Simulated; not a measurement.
**GdPd (CrB type): the equilibrium volume**

At what volume is GdPd (CrB type) free of pressure?

Program: an electronic-structure code. Level of theory: DFT PBE, scalar-relativistic, plane waves, PAW. These are calculated values, not measurements.

6 further runs of the same task are left out: 6 that didn't finish.

## Step 1: The system as given

The structure is orthorhombic, space group Cmcm (No. 63). The conventional cell has a = 4.112 Å, b = 10.866 Å, c = 4.052 Å, α = 90.00°, β = 90.00°, γ = 90.00°. Gd (site symmetry m2m) is surrounded by 7 Pd at 3.02 to 3.16 Å. Pd (site symmetry m2m) is surrounded by 2 Pd at 2.46 Å.

As a file:

```
Gd Pd
1.0
     2.05604   -5.43316    0.00000
     2.05604    5.43316    0.00000
     0.00000    0.00000    4.05188
Gd Pd
2 2
Cartesian
  2.0560 -3.8548 1.0130
  2.0560 3.8548 3.0389
  2.0560 -0.6954 1.0130
  2.0560 0.6954 3.0389
```

The moments start at Gd 7.00 μB.

## Step 2: Relaxing cell and atoms

File input.yaml:

```yaml
crystal:
  lattice:
    - [2.0560404685, -5.4331604618, 0.0]
    - [2.0560404685, 5.4331604618, 0.0]
    - [0.0, 0.0, 4.051881243]
  atoms:
    - { symbol: Gd, position: [0.85475, 0.14525, 0.25], spin: 7.0 }
    - { symbol: Gd, position: [0.14525, 0.85475, 0.75], spin: 7.0 }
    - { symbol: Pd, position: [0.564, 0.436, 0.25] }
    - { symbol: Pd, position: [0.436, 0.564, 0.75] }
basis:
  ecutwfc: 420
  ecutrho_ratio: 4
kpoints:
  mp_grid: { grid: [10, 10, 8] }
hamiltonian:
  xc: pbe
scf:
  occupations: { method: gaussian, width: 0.05 }
output:
  forces: true
  stress: true
  eigenvalues: true
  populations: true
magnetization:
  spin_polarized: true
relax:
  f_tol: 0.01
  max_steps: 60
  cell: { stress_tol: 0.04 }
```

Run with:

```console
dft run input.yaml --threads 2 --pin off --max-ram 2662MiB --backend cpu --events-out ev --progress --plain --runs-dir out
```

What it wrote:

```text
Warning: RAYON_NUM_THREADS=2 ignored (pool sized by the plan → 2); use --threads N
Gd: projections on atomic orbitals take those of the free atom [Kr 4d10] 4f7 5s2 5p6 5d1 6s2, of charge +0.00 (hamiltonian.pseudopotentials.projection_atoms); the dataset's partial waves leave at most 2.5e-4 of an orbital's norm unspanned inside its sphere
Engine: dft, aarch64-unknown-linux-gnu
Pseudopotentials: kind: paw
Pseudopotential: Gd, paw, valence charge 18, recommended cutoff 420 eV (normal), Gd.paw
Pseudopotential: Pd, paw, valence charge 18, recommended cutoff 420 eV (normal), Pd.paw
Functional definition: PBE
  parameter kappa = 0.804
  parameter beta = 0.06672455060314922
  exchange = pbe_x(kappa = kappa, mu = beta*pi^2/3)
  correlation = pbe_c(beta = beta)
Crystal: 4 atoms, lattice volume = 90.525 Å³
Basis set: ecut = 420 eV, 1785 PW (Γ), exchange–correlation on 80×80×60 points (8 copies of the dense FFT grid, shifted against one another)
Bands: 52, of which v1, the nominal top of the filled ones, is band 36 counted from 1 (35 counted from 0)
Symmetry: 8 space group operations
Space group: Cmcm (ITA 63), of the structure as read, at distance tolerance 4.5e-5 Å
Magnetic group: BNS 63.457 (UNI 555), of the structure as read, at distance tolerance 4.5e-5 Å
k-points: 155 of 800
Non-local potential: Gd, projectors of the file, l = 0: 3, l = 1: 2, l = 2: 2, l = 3: 3
Non-local potential: Pd, projectors of the file, l = 0: 2, l = 1: 2, l = 2: 2, l = 3: 1
PAW form: soft (Blöchl's): semilocal exchange-correlation on the pseudo side does not see the compensation charge
PAW one-centre angular grid: Gd, 590 points (default); XC on 64 Gauss nodes
PAW one-centre angular grid: Pd, 590 points (default); XC on 64 Gauss nodes
Initial density: superposition of atomic densities (chi_scale 0.1, normalization cell, long waves kept (reshape's long-wave potential 0.01 eV rms))
Starting moments: Σ|m| = 14 μB on 2 of 4 sites
Initial wavefunctions: pseudopotential atomic-orbital guess
Functional: x = pbe(κ = 0.804, μ = 0.2195149727645171), c = pbe(β = 0.06672455060314922)
SCF iter   1: F=—  HF=-32655.211245 eV  |F-HF|=—  |Δ(HF+E_count)|=         —  Δρ=2.51e-1 (↑2.51e-1 ↓2.48e-1)  dr2=5.03e2  dr2_m=4.69e-2  M=13.947 μB ∫|m|=14.223 μB  β_m=0.30  ethr=3.10e-3  ⟨swp⟩=5.9  Hψ=51633  notcnv=0  defer=37
Mixer restart at iter 1: flushing history
preconditioner: auto → Kerker (q_TF=auto, 2.626 Å⁻¹)  [metal: Δε(μ)=0.003 eV  Ē_g=9.572 eV  σ=0.050 eV  W_gap=0.03  n_scr=26 (ndim 8)  ℏωp=28.1 eV  f_vac=0.000  D(μ)=11.40/eV (n_scr^D=160)]
spin=Collinear: Kerker preconditioning applied to the charge; magnetization (m = ρ↑ − ρ↓) channel mixes plain (no charge-response kernel on spin).
SCF iter   2: F=—  HF=-32612.483172 eV  |F-HF|=—  |Δ(HF+E_count)|=    4.27e1  Δρ=3.31e-2 (↑3.12e-2 ↓3.31e-2)  dr2=2.86e0  dr2_m=6.81e-2  M=13.829 μB ∫|m|=13.864 μB  β_m=0.29  ethr=3.10e-3  ⟨swp⟩=4.0  Hψ=46975  notcnv=0  defer=1205
SCF iter   3: F=—  HF=-32612.319569 eV  |F-HF|=—  |Δ(HF+E_count)|=   1.64e-1  Δρ=2.23e-2 (↑2.23e-2 ↓2.16e-2)  dr2=1.67e0  dr2_m=6.75e-2  M=13.858 μB ∫|m|=13.898 μB  β_m=0.48  ethr=3.10e-3  ⟨swp⟩=2.5  Hψ=27851  notcnv=0  defer=1198
SCF iter   4: F=—  HF=-32612.425965 eV  |F-HF|=—  |Δ(HF+E_count)|=   1.06e-1  Δρ=1.32e-2 (↑7.45e-3 ↓1.32e-2)  dr2=3.95e-1  dr2_m=3.18e-2  M=14.014 μB ∫|m|=14.039 μB  β_m=0.53  ethr=2.33e-3  ⟨swp⟩=2.9  Hψ=31781  notcnv=0  defer=1192
SCF iter   5: F=—  HF=-32612.642472 eV  |F-HF|=—  |Δ(HF+E_count)|=   2.17e-1  Δρ=9.82e-3 (↑2.50e-3 ↓9.82e-3)  dr2=6.81e-2  dr2_m=2.53e-2  M=14.166 μB ∫|m|=14.192 μB  β_m=0.76  ethr=5.49e-4  ⟨swp⟩=3.3  Hψ=31094  notcnv=0  defer=1190
SCF iter   6: F=—  HF=-32612.838629 eV  |F-HF|=—  |Δ(HF+E_count)|=   1.96e-1  Δρ=4.24e-3 (↑2.13e-3 ↓4.24e-3)  dr2=5.11e-2  dr2_m=3.69e-3  M=14.493 μB ∫|m|=14.528 μB  β_m=0.80  ethr=9.45e-5  ⟨swp⟩=3.0  Hψ=33210  notcnv=0  defer=1194
SCF iter   7: F=—  HF=-32612.834096 eV  |F-HF|=—  |Δ(HF+E_count)|=   4.53e-3  Δρ=2.02e-3 (↑1.66e-3 ↓2.02e-3)  dr2=2.20e-2  dr2_m=1.97e-4  M=14.584 μB ∫|m|=14.627 μB  β_m=0.90  ethr=7.09e-5  ⟨swp⟩=2.1  Hψ=28778  notcnv=0  defer=1200
SCF iter   8: F=—  HF=-32612.835224 eV  |F-HF|=—  |Δ(HF+E_count)|=   1.13e-3  Δρ=6.58e-4 (↑4.08e-4 ↓6.58e-4)  dr2=1.91e-3  dr2_m=6.11e-5  M=14.562 μB ∫|m|=14.610 μB  β_m=0.95  ethr=3.06e-5  ⟨swp⟩=2.1  Hψ=23228  notcnv=0  defer=1166
SCF iter   9: F=—  HF=-32612.834865 eV  |F-HF|=—  |Δ(HF+E_count)|=   3.59e-4  Δρ=4.05e-4 (↑8.78e-5 ↓4.05e-4)  dr2=1.58e-4  dr2_m=3.93e-5  M=14.587 μB ∫|m|=14.641 μB  β_m=0.88  ethr=2.66e-6  ⟨swp⟩=2.0  Hψ=27377  notcnv=0  defer=1164
SCF iter  10: F=—  HF=-32612.835043 eV  |F-HF|=—  |Δ(HF+E_count)|=   1.79e-4  Δρ=1.08e-4 (↑4.20e-5 ↓1.08e-4)  dr2=1.68e-5  dr2_m=3.10e-6  M=14.581 μB ∫|m|=14.634 μB  β_m=0.94  ethr=2.19e-7  ⟨swp⟩=2.0  Hψ=25575  notcnv=0  defer=1165
SCF iter  11: F=—  HF=-32612.835060 eV  |F-HF|=—  |Δ(HF+E_count)|=   1.64e-5  Δρ=1.85e-5 (↑9.83e-6 ↓1.85e-5)  dr2=4.59e-7  dr2_m=9.79e-8  M=14.580 μB ∫|m|=14.632 μB  β_m=0.97  ethr=2.33e-8  ⟨swp⟩=2.0  Hψ=25625  notcnv=0  defer=1166
SCF iter  12: F=—  HF=-32612.835060 eV  |F-HF|=—  |Δ(HF+E_count)|=   5.80e-7  Δρ=4.82e-6 (↑4.72e-6 ↓4.82e-6)  dr2=1.64e-7  dr2_m=1.75e-9  M=14.579 μB ∫|m|=14.632 μB  β_m=0.97  ethr=6.38e-10  ⟨swp⟩=2.0  Hψ=26261  notcnv=0  defer=1166
SCF iter  13: F=-32612.835060 eV  HF=-32612.835060 eV  |F-HF|=2.47e-10  |Δ(HF+E_count)|=   9.90e-9  Δρ=1.50e-6 (↑8.40e-7 ↓1.50e-6)  dr2=4.49e-9  dr2_m=4.38e-10  M=14.579 μB ∫|m|=14.632 μB  ethr=1.39e-10  ⟨swp⟩=11.5  Hψ=73088  notcnv=0
SCF 1 converged in 13 iterations: F = -32612.835060 eV  dr2 = 4.49e-9
relax step   1: F+E_penalty+E_count = -32612.83506030 eV  Δ(F+E_penalty+E_count) = +0.000e0 eV  max|allowed force component| = 2.533e0 eV/Å  Δτ_max = 0.0000 Å  P = +7.234 GPa  Ω = 90.525 Å³  (13 SCF iters, dr2 threshold 1.00e-7 eV, accepted)
[... from here on, the SCF cycles and remarks between the steps are left out ...]
relax step   2: F+E_penalty+E_count = -32613.44384842 eV  Δ(F+E_penalty+E_count) = -6.088e-1 eV  max|allowed force component| = 6.585e-1 eV/Å  Δτ_max = 0.1387 Å  P = -0.926 GPa  Ω = 95.976 Å³  energy of the carried Pulay correction = -1.605e-3 eV  (10 SCF iters, dr2 threshold 4.00e-7 eV, accepted)
relax step   3: F+E_penalty+E_count = -32613.56074022 eV  Δ(F+E_penalty+E_count) = -1.169e-1 eV  max|allowed force component| = 2.108e-1 eV/Å  Δτ_max = 0.0683 Å  P = +0.950 GPa  Ω = 92.670 Å³  energy of the carried Pulay correction = -6.429e-4 eV  (11 SCF iters, dr2 threshold 4.00e-7 eV, accepted)
relax step   4: F+E_penalty+E_count = -32613.60091487 eV  Δ(F+E_penalty+E_count) = -4.017e-2 eV  max|allowed force component| = 4.935e-2 eV/Å  Δτ_max = 0.0304 Å  P = +0.755 GPa  Ω = 92.391 Å³  energy of the carried Pulay correction = -5.601e-4 eV  (9 SCF iters, dr2 threshold 4.00e-7 eV, accepted)
relax step   5: F+E_penalty+E_count = -32613.60874793 eV  Δ(F+E_penalty+E_count) = -7.833e-3 eV  max|allowed force component| = 2.032e-2 eV/Å  Δτ_max = 0.0166 Å  P = -0.436 GPa  Ω = 93.359 Å³  energy of the carried Pulay correction = -8.464e-4 eV  (9 SCF iters, dr2 threshold 4.00e-7 eV, accepted)
relax step   6: F+E_penalty+E_count = -32613.60987488 eV  Δ(F+E_penalty+E_count) = -1.127e-3 eV  max|allowed force component| = 1.624e-2 eV/Å  Δτ_max = 0.0046 Å  P = +0.050 GPa  Ω = 92.884 Å³  energy of the carried Pulay correction = -7.063e-4 eV  (7 SCF iters, dr2 threshold 4.00e-7 eV, accepted)
relax step   7: F+E_penalty+E_count = -32613.61018974 eV  Δ(F+E_penalty+E_count) = -3.149e-4 eV  max|allowed force component| = 5.900e-4 eV/Å  Δτ_max = 0.0021 Å  P = +0.013 GPa  Ω = 92.937 Å³  energy of the carried Pulay correction = -7.219e-4 eV  (7 SCF iters, dr2 threshold 1.33e-7 eV, accepted)
relax step   8: F+E_penalty+E_count = -32613.61829074 eV  Δ(F+E_penalty+E_count) = -8.101e-3 eV  max|allowed force component| = 4.883e-4 eV/Å  Δτ_max = 0.0000 Å  P = +0.214 GPa  Ω = 92.937 Å³  stress off target by 5.56e-1 GPa  SCF on the basis re-selected at this cell (its energy is not comparable with the rows above)  (10 SCF iters)
relax step   9: F+E_penalty+E_count = -32613.61988617 eV  Δ(F+E_penalty+E_count) = -1.595e-3 eV  max|allowed force component| = 4.884e-3 eV/Å  Δτ_max = 0.0023 Å  P = +0.060 GPa  Ω = 93.053 Å³  energy of the carried Pulay correction = -3.712e-5 eV  (8 SCF iters, dr2 threshold 4.00e-7 eV, accepted)
relax step  10: F+E_penalty+E_count = -32613.62012812 eV  Δ(F+E_penalty+E_count) = -2.419e-4 eV  max|allowed force component| = 5.307e-3 eV/Å  Δτ_max = 0.0007 Å  P = -0.034 GPa  Ω = 93.117 Å³  energy of the carried Pulay correction = -5.741e-5 eV  (7 SCF iters, dr2 threshold 9.65e-8 eV, accepted)
relax step  11: F+E_penalty+E_count = -32613.62018579 eV  Δ(F+E_penalty+E_count) = -5.766e-5 eV  max|allowed force component| = 5.260e-3 eV/Å  Δτ_max = 0.0000 Å  P = -0.035 GPa  Ω = 93.117 Å³  stress off target by 4.06e-2 GPa  SCF on the basis re-selected at this cell (its energy is not comparable with the rows above)  (7 SCF iters)
relax step  12: F+E_penalty+E_count = -32613.62020781 eV  Δ(F+E_penalty+E_count) = -2.203e-5 eV  max|allowed force component| = 7.588e-4 eV/Å  Δτ_max = 0.0009 Å  P = +0.002 GPa  Ω = 93.073 Å³  energy of the carried Pulay correction = +1.118e-5 eV  (8 SCF iters, dr2 threshold 4.12e-9 eV, accepted)
relax step  13: F+E_penalty+E_count = -32613.62019768 eV  Δ(F+E_penalty+E_count) = +1.013e-5 eV  max|allowed force component| = 7.586e-4 eV/Å  Δτ_max = 0.0000 Å  P = +0.002 GPa  Ω = 93.073 Å³  stress off target by 2.37e-3 GPa  SCF on the basis re-selected at this cell (its energy is not comparable with the rows above)  (4 SCF iters)
basis re-selected at this cell: Δ(F+E_penalty+E_count) = +1.013e-5 eV, ΔP = +0.000 GPa vs the last step (what re-selecting the basis moved, of the pressure what is left beyond the Pulay correction that the steps carried, after the strain that the cell walked since its last selection, with what the two solves' SCF thresholds leave and, on support functions, any second-order correction that the steps lacked; it is no measure of the basis error at this ecutwfc). This SCF's stress stands 2.37e-3 GPa from its target on what of the cell is left free (relax.cell.stress_tol is 4.00e-2 GPa) and its largest allowed force component is 7.59e-4 eV/Å (relax.f_tol is 1.00e-2 eV/Å): within both
SCF converged after 4 iterations
Magnetization: 14.3304 μB (43.1652 up, 28.8348 down)
Absolute magnetization: 14.3852 μB (∫|ρ↑−ρ↓|, with the PAW one-centre terms)
Spin contamination: 0.0283 ħ² per cell (⟨S²⟩ above its minimum at these occupations)
Per-site moments (μB) at R_I (Å): [(6.978225109803743, 1.223635135182369), (6.978225109803743, 1.223635135182369), (-0.0020970423897163117, 1.2120854646470192), (-0.002097042389716308, 1.2120854646470192)]
Free energy (F): -32613.620198 eV
Harris-Foulkes:  -32613.620198 eV  (|F-HF|=7.28e-12)
Internal energy: -32613.616360 eV  (E = F + TS)
E sigma→0 (E₀):  -32613.618279 eV
Entropy (-TS):   -0.003838 eV (-0.959 meV/atom)
Fermi energy:    15.274407 eV
--- Per-component energies (eV) ---
  E_band       = -417.214035
  E_kinetic    = 1836.014882
  E_local      = -8465.501807  (includes V_loc(G=0)·N_el)
  E_nonlocal   = 1012.051227
  E_hartree    = 3500.797782
  E_xc         = -805.242794
  E_vxc        = -930.733256  (∫ρ·V_xc dr)
  E_paw        = -20401.031724  (= ΣΔE_a)
  E_vpaw       = -870.641038  (= ΣTr[D̂ρ^β])
  E_aug_tail   = 0.000398  (compensation charges beyond the density's cutoff)
  E_ewald      = -9290.704325
  E_smearing   = -0.003838  (= −TS)
  E_closure    = 0.000000  (closes the sum)
  Σ components = -32613.620198   (vs F -32613.620198, Δ=0.00e0)
--- Forces (eV/Å), atoms counted from 1 ---
  atom   1  Gd    -0.00000000     0.00075865     0.00000000
  atom   2  Gd     0.00000000    -0.00075865    -0.00000000
  atom   3  Pd     0.00000000    -0.00072163     0.00000000
  atom   4  Pd     0.00000000     0.00072163     0.00000000
  max |Σ_I F_I| component: 0.00e0 eV/Å
--- Stress (GPa, compression-positive) ---
        0.002366       0.000000       0.000000
        0.000000       0.001403      -0.000000
        0.000000      -0.000000       0.002367
  P = ⅓ Tr σ = 0.0020 GPa (0.020 kbar)
--- Band table (eV; the first three rows and the last of 310) ---
  k-point 0 ↑: bands = ["-69.3961", "-69.3888", "-35.1553", "-35.1551", "-35.1191", "-35.1074", "-35.0975", "-35.0943", "-29.9144", "-29.8821", "-7.5021", "-7.4019", "-7.2410", "-7.1978", "-7.1954", "-7.1914", "9.2592", "10.4268", "10.5107", "10.5302", "10.5573", "10.5721", "10.5783", "10.6028", "10.6096", "10.6179", "10.6215", "10.6463", "10.6469", "10.6474", "10.6524", "11.0214", "11.1459", "11.3868", "11.5753", "11.7264", "12.2735", "12.3311", "12.5889", "12.7020", "13.1368", "13.5385", "16.0128", "16.2988", "16.4388", "17.0156", "17.5435", "17.7281", "17.8422", "19.0295", "19.6012", "19.9340"]
[... 3 lines left out ...]
--- Relaxed structure (10 steps of the walk, 10 accepted, 3 SCFs on fresh bases) ---
  F+E_penalty+E_count = -32613.62019768 eV   max|allowed force component| = 7.586e-4 eV/Å   (the final SCF, on the basis selected at the relaxed cell)
  cell:  # Å, volume = 93.0732 Å³
    - [1.8974942265863939, -5.357534536863234, -1.0833696681464976e-32]
    - [1.8974942265863939, 5.357534536863234, 5.013226961021869e-33]
    - [-3.997286529915514e-33, 5.909070155179352e-33, 4.577717913299156]
  atoms:
    - { symbol: Gd, position: [0.862825383136371, 0.1371746168636288, 0.25] }
    - { symbol: Gd, position: [0.1371746168636288, 0.862825383136371, 0.7499999999999999] }
    - { symbol: Pd, position: [0.5859827248117181, 0.4140172751882818, 0.25] }
    - { symbol: Pd, position: [0.4140172751882818, 0.5859827248117181, 0.7499999999999999] }
--- Löwdin populations: 4 sites ---
  site symbol       q [e]    m [muB]
     0     Gd     18.4014     7.1681
     1     Gd     18.4014     7.1681
     2     Pd     17.2701    -0.0062
     3     Pd     17.2701    -0.0062
  spilling = 0.009124 (of n_electrons = 72.000000)
```

It took 13 min on 2 threads of Arm Neoverse V1, shared host; peak memory 1.1 GiB.

The steps of the relaxation:

```tsv
step	energy from step 1 (meV/atom)	largest force component (eV/Å)	pressure (GPa)	volume (Å³/atom)
1	0.0	2.533	7.23	22.631
2	-152.2	0.658	-0.93	23.994
3	-181.4	0.211	0.95	23.167
4	-191.5	0.049	0.75	23.098
5	-193.4	0.020	-0.44	23.340
6	-193.7	0.016	0.05	23.221
7	-193.8	0.001	0.01	23.234
8	-195.8	0.000	0.21	23.234
9	-196.2	0.005	0.06	23.263
10	-196.3	0.005	-0.03	23.279
11	-196.3	0.005	-0.03	23.279
12	-196.3	0.001	0.00	23.268
13	-196.3	0.001	0.00	23.268
```

Step 1 is the start. Steps 8, 11 repeat a cell on a basis chosen anew, so the energy can jump there without a move. Step 13 repeats the geometry before it on a plane-wave basis chosen anew for the final cell, which leaves the energy as it was.

This gives: volume 23.268 Å³/atom, pressure 0.00 GPa, metallic, moments in the atoms' spheres Gd 6.98 μB.

## Step 3: The cell, before and after

The cell before and after:

| cell as typed | before | after | change |
| --- | --- | --- | --- |
| a (Å) | 5.809 | 5.684 | -2.2 % |
| b (Å) | 5.809 | 5.684 | -2.2 % |
| c (Å) | 4.052 | 4.578 | +13.0 % |
| γ (°) | 138.54 | 140.99 | +2.45° |
| volume (Å³/atom) | 22.631 | 23.268 | +2.8 % |
| shortest distance (Å) | 2.457 | 2.938 | +19.6 % |
| space group | Cmcm | Cmcm | same |

## Step 4: Summary of results

| quantity | value |
| --- | --- |
| volume | 23.268 Å³/atom |
| pressure | 0.00 GPa |
| conventional cell | a = 3.795 Å, b = 10.715 Å, c = 4.578 Å, α = 90.00°, β = 90.00°, γ = 90.00° |
| gap on the mesh | none (metal) |
| spin moments in spheres | Gd 6.98 μB |

What this shows: From the first run shown, the volume went from 22.63 to 23.27 Å³/atom (+2.8 %) in one relaxation, where the pressure is zero within 0.01 GPa. Another start or magnetic order reached a lower energy, so these numbers don't belong to the lowest state found. No U acts on the 4f shell, so its levels can lie too near the Fermi level. Spin–orbit coupling is left out, though the cell holds Gd; it splits the 4f levels.
